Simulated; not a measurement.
**Ti6Sn5: 119Sn Mössbauer parameters**

Cell: a COD entry, its atoms then relaxed with PBE in this cell.

Space group P6_3/mmc (No. 194); a = 9.2200, c = 5.6900 Å, γ = 120.00°.

| site | Wyckoff | site symmetry | x | y | z |
| --- | --- | --- | --- | --- | --- |
| Ti1 | 6h | mm2 | 0.1563 | 0.3126 | 0.2500 |
| Ti7 | 6g | .2/m. | 0.5000 | 0.0000 | 0.0000 |
| Sn13 | 2c | -6m2 | 0.3333 | 0.6667 | 0.2500 |
| Sn15 | 2a | -3m. | 0.0000 | 0.0000 | 0.0000 |
| Sn17 | 6h | mm2 | 0.7957 | 0.5913 | 0.2500 |

One atom of each set is listed.

The numbers come from a DFT calculation (r2SCAN, plane waves and PAW, scalar-relativistic, 500 eV cutoff, Γ-centred 4×4×6 k-points, Fermi–Dirac smearing 0.05 eV).

Isomer shifts (against SnO₂) follow from the electron density at the nucleus, δ = α(ρ − ρ₀), with α = 0.093 mm s⁻¹ a₀³ and ρ₀ = 183072.84 a₀⁻³ from a line fitted to 8 measured compounds at this level of theory (rms miss 0.14 mm/s). ΔE_Q = ½eQV_zz(1 + η²/3)^½ with Q = -0.132 b for the 23.9 keV state.

Problem. Where do the absorption lines lie?

Solution. Sn13 (2 atoms a cell): δ = 1.75, |ΔE_Q| = 1.99 mm/s, a doublet at 0.75 and 2.75 mm/s; Sn15 (2 atoms a cell): δ = 1.90, |ΔE_Q| = 1.17 mm/s, a doublet at 1.31 and 2.48 mm/s; Sn17 (6 atoms a cell): δ = 1.80, |ΔE_Q| = 2.19 mm/s, a doublet at 0.70 and 2.89 mm/s. Sites whose lines lie closer than the usual line width (about 0.8 mm/s) merge into common lines in a spectrum.

The run finds no gap above 0.1 eV (a metal, or nearly one), so the gradients can move by 10 % or more with the k-mesh. Without spin–orbit coupling (the program notes it for Sn) the gradients can shift by some per cent, and by up to a factor of two, as the program warns. With these PAW files V_zz is typically within 2 to 3 % of all-electron values, but misses above 10 % occur on Sn.

Hardware: 1 thread of AMD EPYC 9R45 (Zen 5) (x86_64; 16 cores open to the job, memory cap 3.0 GiB, no GPU), a shared host with a load of 0.3 a core. Wall time 70 s, CPU time 69 s, peak memory 2.4 GiB.
